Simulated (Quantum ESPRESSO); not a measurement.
# BP (F-43m): modes at Γ and the response to a field, part 3 of 4

Which modes does BP (F-43m) have at the zone centre?

Quantum ESPRESSO 7.5; DFT LDA, scalar-relativistic, plane waves, PseudoDojo norm-conserving pseudopotentials.

So far. Step 6 (Modes with the sum rule): The rule moves no optical mode by more than 0.1 cm⁻¹. Step 7 (The LO-TO splitting (1 0 0)): The field moves one mode, from 821 to 829 cm⁻¹; the others stay.

## (9) Linear response at Γ, volume × 0.94

It starts from a fresh copy of the ground state of step 8.

ph.in reads:

```
phonons
&INPUTPH
  prefix = 'x'
  outdir = './tmp'
  fildyn = 's.dyn'
  tr2_ph = 1.0d-18
  epsil  = .true.
/
0.000000000000 0.000000000000 0.000000000000
```

Command:

```console
$ OMP_NUM_THREADS=1 mpirun -n 4 ph.x -nk 4 -in ph.in > ph.out
```

The log of the run:

```text
[banners, grids, parts of the stress and lines that vanish by symmetry left out]
[banner, memory and clock lines left out]
Program PHONON v.7.5

     ./tmp/x.save/

     IMPORTANT: XC functional enforced from input :
     Exchange-correlation= PW
                           (   1   4   0   0   0   0   0)
     Any further DFT definition will be discarded
     Please, verify this is what you really want

     G-vector sticks info

     Reading collected, re-writing distributed wavefunctions in ./tmp/

     Number and degeneracy of irreps per q-point
       N         xq(1)         xq(2)         xq(3)   N irreps
       1   0.000000000   0.000000000   0.000000000       2
        3   3

     Calculation of q =    0.0000000   0.0000000   0.0000000

     phonons

     bravais-lattice index     =            0
     lattice parameter (alat)  =       5.8734  a.u.
     unit-cell volume          =     143.2728 (a.u.)^3
     number of atoms/cell      =            2
     number of atomic types    =            2
     kinetic-energy cut-off    =      84.0000  Ry
     charge density cut-off    =     336.0000  Ry
     convergence threshold     =      1.0E-18
     beta                      =       0.7000
     number of iterations used =            4
     Exchange-correlation= PW
                           (   1   4   0   0   0   0   0)

     celldm(1)=    5.87345  celldm(2)=    0.00000  celldm(3)=    0.00000
     celldm(4)=    0.00000  celldm(5)=    0.00000  celldm(6)=    0.00000

     crystal axes: (cart. coord. in units of alat)
               a(1) = ( -0.7071  0.0000  0.7071 )
               a(2) = (  0.0000  0.7071  0.7071 )
               a(3) = ( -0.7071  0.7071  0.0000 )

     reciprocal axes: (cart. coord. in units 2 pi/alat)
               b(1) = ( -0.7071 -0.7071  0.7071 )
               b(2) = (  0.7071  0.7071  0.7071 )
               b(3) = ( -0.7071  0.7071 -0.7071 )

     Atoms inside the unit cell:

     Cartesian axes

     site n.  atom      mass           positions (alat units)
        1  B      10.8100   tau(    1) = (    0.00000    0.00000    0.00000  )
        2  P      30.9738   tau(    2) = (   -0.35355    0.35355    0.35355  )

     Computing dynamical matrix for
                    q = (   0.0000000   0.0000000   0.0000000 )

     25 Sym.Ops. (with q -> -q+G )

     G cutoff =  293.6063  (  15009 G-vectors)     FFT grid: ( 36, 36, 36)
     number of k points=    72
                       cart. coord. in units 2pi/alat
        k(    1) = (   0.0000000   0.0000000   0.0000000), wk =   0.0011574
        k(    2) = (  -0.0589256   0.0589256  -0.0589256), wk =   0.0092593
        k(    3) = (  -0.1178511   0.1178511  -0.1178511), wk =   0.0092593
        [... further k-points left out ...]

     PseudoPot. # 1 for B  read from file:
     ./pseudo/B.upf
     Pseudo is Norm-conserving + core correction, Zval =  3.0
     Using radial grid of 1498 points,  4 beta functions with:
                l(1) =   0
                l(2) =   0
                l(3) =   1
                l(4) =   1

     PseudoPot. # 2 for P  read from file:
     ./pseudo/P.upf
     Pseudo is Norm-conserving + core correction, Zval =  5.0
     Using radial grid of 1298 points,  6 beta functions with:
                l(1) =   0
                l(2) =   0
                l(3) =   1
                l(4) =   1
                l(5) =   2
                l(6) =   2

     Mode symmetry, T_d (-43m)  point group:

     Electric field:
     Dielectric constant
     Born effective charges as d Force / d E

     Atomic displacements:
     There are    2 irreducible representations

     Representation     1      3 modes -  To be done

     Representation     2      3 modes -  To be done

     Alpha used in Ewald sum =   2.8000

     Electric Fields Calculation

      iter #   1   av.it.:   6.7
      thresh= 1.000E-02 alpha_mix =  0.700 |ddv_scf|^2 =  1.094E-07

      iter #   2   av.it.:  11.6
      thresh= 3.307E-05 alpha_mix =  0.700 |ddv_scf|^2 =  1.759E-09

      iter #   3   av.it.:  11.7
      thresh= 4.194E-06 alpha_mix =  0.700 |ddv_scf|^2 =  4.106E-11

      iter #   4   av.it.:  11.9
      thresh= 6.407E-07 alpha_mix =  0.700 |ddv_scf|^2 =  2.340E-13

      iter #   5   av.it.:  11.5
      thresh= 4.837E-08 alpha_mix =  0.700 |ddv_scf|^2 =  9.614E-15

      iter #   6   av.it.:  11.3
      thresh= 9.805E-09 alpha_mix =  0.700 |ddv_scf|^2 =  3.996E-17

      iter #   7   av.it.:  11.4
      thresh= 6.321E-10 alpha_mix =  0.700 |ddv_scf|^2 =  9.265E-19

     End of electric fields calculation

          Dielectric constant in cartesian axis

          (       9.141979431       0.000000000       0.000000000 )
          (       0.000000000       9.141979431      -0.000000000 )
          (       0.000000000       0.000000000       9.141979431 )

          Effective charges (d Force / dE) in cartesian axis without acoustic sum rule applied (asr)

           atom    1  B     Mean Z*:       -0.84620
      Ex  (       -0.84620        0.00000        0.00000 )
      Ey  (        0.00000       -0.84620        0.00000 )
      Ez  (        0.00000        0.00000       -0.84620 )
           atom    2  P     Mean Z*:        0.84233
      Ex  (        0.84233        0.00000        0.00000 )
      Ey  (        0.00000        0.84233       -0.00000 )
      Ez  (        0.00000       -0.00000        0.84233 )

          Effective charges Sum: Mean:       -0.00388
             -0.00388        0.00000        0.00000
              0.00000       -0.00388        0.00000
              0.00000       -0.00000       -0.00388

          Effective charges (d Force / dE) in cartesian axis with asr applied:
           atom    1  B     Mean Z*:       -0.84427
      E*x (       -0.84427       -0.00000       -0.00000 )
      E*y (       -0.00000       -0.84427        0.00000 )
      E*z (       -0.00000        0.00000       -0.84427 )
           atom    2  P     Mean Z*:        0.84427
      E*x (        0.84427        0.00000        0.00000 )
      E*y (        0.00000        0.84427       -0.00000 )
      E*z (        0.00000       -0.00000        0.84427 )

     Representation #   1 modes #   1   2   3

     Self-consistent Calculation

      iter #   1   av.it.:   6.7
      thresh= 1.000E-02 alpha_mix =  0.700 |ddv_scf|^2 =  3.964E-08

      iter #   2   av.it.:  11.7
      thresh= 1.991E-05 alpha_mix =  0.700 |ddv_scf|^2 =  8.997E-10

      iter #   3   av.it.:  11.6
      thresh= 2.999E-06 alpha_mix =  0.700 |ddv_scf|^2 =  5.991E-11

      iter #   4   av.it.:  11.4
      thresh= 7.740E-07 alpha_mix =  0.700 |ddv_scf|^2 =  1.323E-13

      iter #   5   av.it.:  11.5
      thresh= 3.637E-08 alpha_mix =  0.700 |ddv_scf|^2 =  5.104E-15

      iter #   6   av.it.:  11.9
      thresh= 7.144E-09 alpha_mix =  0.700 |ddv_scf|^2 =  1.520E-17

      iter #   7   av.it.:  11.8
      thresh= 3.899E-10 alpha_mix =  0.700 |ddv_scf|^2 =  5.792E-19

     End of self-consistent calculation

     Convergence has been achieved

     Representation #   2 modes #   4   5   6

     Self-consistent Calculation

      iter #   1   av.it.:   7.0
      thresh= 1.000E-02 alpha_mix =  0.700 |ddv_scf|^2 =  4.495E-08

      iter #   2   av.it.:  12.0
      thresh= 2.120E-05 alpha_mix =  0.700 |ddv_scf|^2 =  1.750E-10

      iter #   3   av.it.:  11.9
      thresh= 1.323E-06 alpha_mix =  0.700 |ddv_scf|^2 =  1.029E-11

      iter #   4   av.it.:  12.0
      thresh= 3.208E-07 alpha_mix =  0.700 |ddv_scf|^2 =  5.292E-14

      iter #   5   av.it.:  11.9
      thresh= 2.300E-08 alpha_mix =  0.700 |ddv_scf|^2 =  1.585E-15

      iter #   6   av.it.:  12.1
      thresh= 3.981E-09 alpha_mix =  0.700 |ddv_scf|^2 =  6.489E-18

      iter #   7   av.it.:  11.8
      thresh= 2.547E-10 alpha_mix =  0.700 |ddv_scf|^2 =  2.420E-19

     End of self-consistent calculation

     Convergence has been achieved

     Number of q in the star =    1
     List of q in the star:
          1   0.000000000   0.000000000   0.000000000

          Dielectric constant in cartesian axis

          (       9.141979431       0.000000000       0.000000000 )
          (       0.000000000       9.141979431      -0.000000000 )
          (       0.000000000       0.000000000       9.141979431 )

          Effective charges (d Force / dE) in cartesian axis without acoustic sum rule applied (asr)

           atom    1  B     Mean Z*:       -0.84620
      Ex  (       -0.84620        0.00000        0.00000 )
      Ey  (        0.00000       -0.84620        0.00000 )
      Ez  (        0.00000        0.00000       -0.84620 )
           atom    2  P     Mean Z*:        0.84233
      Ex  (        0.84233        0.00000        0.00000 )
      Ey  (        0.00000        0.84233       -0.00000 )
      Ez  (        0.00000       -0.00000        0.84233 )

          Effective charges Sum: Mean:       -0.00388
             -0.00388        0.00000        0.00000
              0.00000       -0.00388        0.00000
              0.00000       -0.00000       -0.00388

          Effective charges (d Force / dE) in cartesian axis with asr applied:
           atom    1  B     Mean Z*:       -0.84427
      E*x (       -0.84427       -0.00000       -0.00000 )
      E*y (       -0.00000       -0.84427        0.00000 )
      E*z (       -0.00000        0.00000       -0.84427 )
           atom    2  P     Mean Z*:        0.84427
      E*x (        0.84427        0.00000        0.00000 )
      E*y (        0.00000        0.84427       -0.00000 )
      E*z (        0.00000       -0.00000        0.84427 )

     Diagonalizing the dynamical matrix

     q = (    0.000000000   0.000000000   0.000000000 )

 **************************************************************************
     freq (    1) =       0.004353 [THz] =       0.145203 [cm-1]
     freq (    2) =       0.004353 [THz] =       0.145203 [cm-1]
     freq (    3) =       0.004353 [THz] =       0.145203 [cm-1]
     freq (    4) =      26.176512 [THz] =     873.154460 [cm-1]
     freq (    5) =      26.176512 [THz] =     873.154460 [cm-1]
     freq (    6) =      26.176512 [THz] =     873.154460 [cm-1]
 **************************************************************************

     Mode symmetry, T_d (-43m)  point group:

     freq (   1-   3) =          0.1  [cm-1]   --> T_2  G_15 P_4   I+R
     freq (   4-   6) =        873.2  [cm-1]   --> T_2  G_15 P_4   I+R
```

It took 65 s on 4 MPI ranks of Arm Neoverse V1, shared host.

Read from the output:

| Property | Result |
| --- | --- |
| miss of the charge sum rule | 0.003870 e |
| largest acoustic frequency at the zone centre before the sum rule | 0.15 cm⁻¹ |
| highest optical zone-centre mode (no LO-TO term) | 873.1 cm⁻¹ |
| lowest optical zone-centre mode | 873.1 cm⁻¹ |
| mean high-frequency dielectric constant | 9.142 |
| largest Born charge in size (third of the trace) | 0.8462 e |

Born charge (rows field, columns displacement), before the sum rule (e), principal values of the symmetric part by kind of site:

```
atom  atoms with these values      low   middle     high     mean
  B1                        1  -0.8462  -0.8462  -0.8462  -0.8462
  P2                        1   0.8423   0.8423   0.8423   0.8423
```

In full for P2:

```
0.8423 0.0000 0.0000
0.0000 0.8423 0.0000
0.0000 0.0000 0.8423
```

High-frequency dielectric tensor:

```
9.14 0.00 0.00
0.00 9.14 0.00
0.00 0.00 9.14
```

The highest optical mode without the LO-TO term lies at 873.1 cm⁻¹.

## (10) Self-consistent run for the response, volume × 0.97

scf.in reads:

```
&CONTROL
  calculation = 'scf'
  prefix      = 'x'
  outdir      = './tmp'
  pseudo_dir  = './pseudo'
  tprnfor     = .true.
  tstress     = .true.
/
&SYSTEM
  ibrav       = 0
  nat         = 2
  ntyp        = 2
  ecutwfc     = 84.0
  occupations = 'fixed'
  nbnd        = 6
/
&ELECTRONS
  conv_thr         = 1.0d-12
  mixing_beta      = 0.7
  electron_maxstep = 100
/
ATOMIC_SPECIES
 B      10.8100  B.upf
 P      30.9738  P.upf
CELL_PARAMETERS angstrom
    -2.220889974    0.000000000    2.220889974
     0.000000000    2.220889974    2.220889974
    -2.220889974    2.220889974    0.000000000
ATOMIC_POSITIONS crystal
 B      0.000000000   0.000000000   0.000000000
 P      0.250000000   0.250000000   0.250000000
K_POINTS automatic
 12 12 12 0 0 0
```

Command:

```console
$ OMP_NUM_THREADS=1 mpirun -n 4 pw.x -nk 4 -in scf.in > scf.out
```

The log of the run:

```text
[banners, grids, parts of the stress and lines that vanish by symmetry left out]
[banner, memory and clock lines left out]
Program PWSCF v.7.5

[...]
kinetic-energy cutoff     =      84.0000  Ry
     charge density cutoff     =     336.0000  Ry
     scf convergence threshold =      1.0E-12
[...]
Exchange-correlation= SLA  PW   NOGX NOGC
                           (   1   4   0   0   0   0   0)
[...]
24 Sym. Ops. (no inversion) found
[...]
number of k points=    72
[...]
End of self-consistent calculation
[...]
highest occupied, lowest unoccupied level (ev):     9.9076   11.0274
!    total energy              =     -19.89128533 Ry
[...]
convergence has been achieved in  10 iterations
[...]
atom    1 type  1   force =     0.00000000    0.00000000   -0.00000000
     atom    2 type  2   force =    -0.00000000   -0.00000000    0.00000000
     Total force =     0.000000     Total SCF correction =     0.000000
[...]
total   stress  (Ry/bohr**3)                   (kbar)     P=       56.23
[...]
XML data file, charge density, pseudopotentials, collected wavefunctions
```

It took 6 s on 4 MPI ranks; 24 s of CPU time.

Read from the output:

```
volume per atom   : 10.95 Å³
pressure          : 5.623 GPa
gap on the k-mesh : 1.120 eV
```

## (11) Zone-centre response, volume × 0.97

It starts from a fresh copy of the ground state of step 10.

ph.in is that of step 9.

Command:

```console
$ OMP_NUM_THREADS=1 mpirun -n 4 ph.x -nk 4 -in ph.in > ph.out
```

The log of the run:

```text
[banners, grids, parts of the stress and lines that vanish by symmetry left out]
[banner, memory and clock lines left out]
Program PHONON v.7.5

[...]
Exchange-correlation= PW
                           (   1   4   0   0   0   0   0)
[...]
kinetic-energy cut-off    =      84.0000  Ry
     charge density cut-off    =     336.0000  Ry
     convergence threshold     =      1.0E-18
[...]
Exchange-correlation= PW
                           (   1   4   0   0   0   0   0)
[...]
q = (   0.0000000   0.0000000   0.0000000 )
     25 Sym.Ops. (with q -> -q+G )
     G cutoff =  299.8205  (  15353 G-vectors)     FFT grid: ( 36, 36, 36)
     number of k points=    72
[...]
Mode symmetry, T_d (-43m)  point group:
[...]
Dielectric constant
[...]
End of electric fields calculation
          Dielectric constant in cartesian axis
          (       9.148097306      -0.000000000       0.000000000 )
[...]
Ey  (       -0.00000       -0.74370       -0.00000 )
      Ez  (        0.00000       -0.00000       -0.74370 )
           atom    2  P     Mean Z*:        0.73995
      Ex  (        0.73995        0.00000       -0.00000 )
      Ey  (       -0.00000        0.73995        0.00000 )
      Ez  (       -0.00000        0.00000        0.73995 )
          Effective charges Sum: Mean:       -0.00375
[...]
Effective charges (d Force / dE) in cartesian axis with asr applied:
           atom    1  B     Mean Z*:       -0.74182
[...]
atom    2  P     Mean Z*:        0.74182
[...]
q = (    0.000000000   0.000000000   0.000000000 )
[...]
freq (    1) =      -0.021196 [THz] =      -0.707027 [cm-1]
     freq (    2) =      -0.021196 [THz] =      -0.707027 [cm-1]
     freq (    3) =      -0.021196 [THz] =      -0.707027 [cm-1]
     freq (    4) =      25.376468 [THz] =     846.467870 [cm-1]
     freq (    5) =      25.376468 [THz] =     846.467870 [cm-1]
     freq (    6) =      25.376468 [THz] =     846.467870 [cm-1]
[...]
Mode symmetry, T_d (-43m)  point group:
     freq (   1-   3) =         -0.7  [cm-1]   --> T_2  G_15 P_4   I+R
     freq (   4-   6) =        846.5  [cm-1]   --> T_2  G_15 P_4   I+R
```

Wall time 66 s (4 MPI ranks).

This step gave:

```
miss of the charge sum rule                                       : 0.003750 e
largest acoustic frequency at the zone centre before the sum rule : -0.71 cm⁻¹
highest optical zone-centre mode (no LO-TO term)                  : 846.5 cm⁻¹
lowest optical zone-centre mode                                   : 846.5 cm⁻¹
mean high-frequency dielectric constant                           : 9.148
largest Born charge in size (third of the trace)                  : 0.7437 e
```

Born charge (rows field, columns displacement), before the sum rule (e), principal values of the symmetric part by kind of site:

```
atom  atoms with these values      low   middle     high     mean
  B1                        1  -0.7437  -0.7437  -0.7437  -0.7437
  P2                        1   0.7400   0.7400   0.7400   0.7400
```

In full for B1:

```
-0.7437  0.0000  0.0000
 0.0000 -0.7437  0.0000
 0.0000  0.0000 -0.7437
```

The highest optical mode without the LO-TO term lies at 846.5 cm⁻¹, -26.7 from the run before.

## (12) Ground state, volume × 1.03

Edit scf.in of step 10 so:

```diff
@@ -25,5 +25,5 @@
 CELL_PARAMETERS angstrom
-    -2.220889974    0.000000000    2.220889974
-     0.000000000    2.220889974    2.220889974
-    -2.220889974    2.220889974    0.000000000
+    -2.265768530    0.000000000    2.265768530
+     0.000000000    2.265768530    2.265768530
+    -2.265768530    2.265768530    0.000000000
 ATOMIC_POSITIONS crystal
```

Command:

```console
$ OMP_NUM_THREADS=1 mpirun -n 4 pw.x -nk 4 -in scf.in > scf.out
```

The log of the run:

```text
[banners, grids, parts of the stress and lines that vanish by symmetry left out]
[banner, memory and clock lines left out]
Program PWSCF v.7.5

[...]
kinetic-energy cutoff     =      84.0000  Ry
     charge density cutoff     =     336.0000  Ry
     scf convergence threshold =      1.0E-12
[...]
Exchange-correlation= SLA  PW   NOGX NOGC
                           (   1   4   0   0   0   0   0)
[...]
24 Sym. Ops. (no inversion) found
[...]
number of k points=    72
[...]
c_bands:  1 eigenvalues not converged
[...]
End of self-consistent calculation
[...]
highest occupied, lowest unoccupied level (ev):     9.0796   10.2726
!    total energy              =     -19.89136399 Ry
[...]
convergence has been achieved in  10 iterations
[...]
atom    1 type  1   force =    -0.00000000   -0.00000000   -0.00000000
     atom    2 type  2   force =     0.00000000    0.00000000    0.00000000
     Total force =     0.000000     Total SCF correction =     0.000000
[...]
total   stress  (Ry/bohr**3)                   (kbar)     P=      -48.97
[...]
XML data file, charge density, pseudopotentials, collected wavefunctions
```

It took 6.1 s on 4 MPI ranks.

Numbers from this step:

```yaml
volume_per_atom: 11.63 Å³
pressure: -4.897 GPa
gap_on_the_k_mesh: 1.193 eV
```

[end of part 3 of 4]

[Host names and launcher messages were left out of these logs when they were recorded.]

[Logs are printed without paths, hosts, clocks, repeated set-up lines and the standing remarks that a program may print on its own settings, such as how far it seeks lower states.]

[Hosts, paths, dates, database ids (printed as entryN), source tags and the programs' standing remarks are cut or masked in the printed files.]
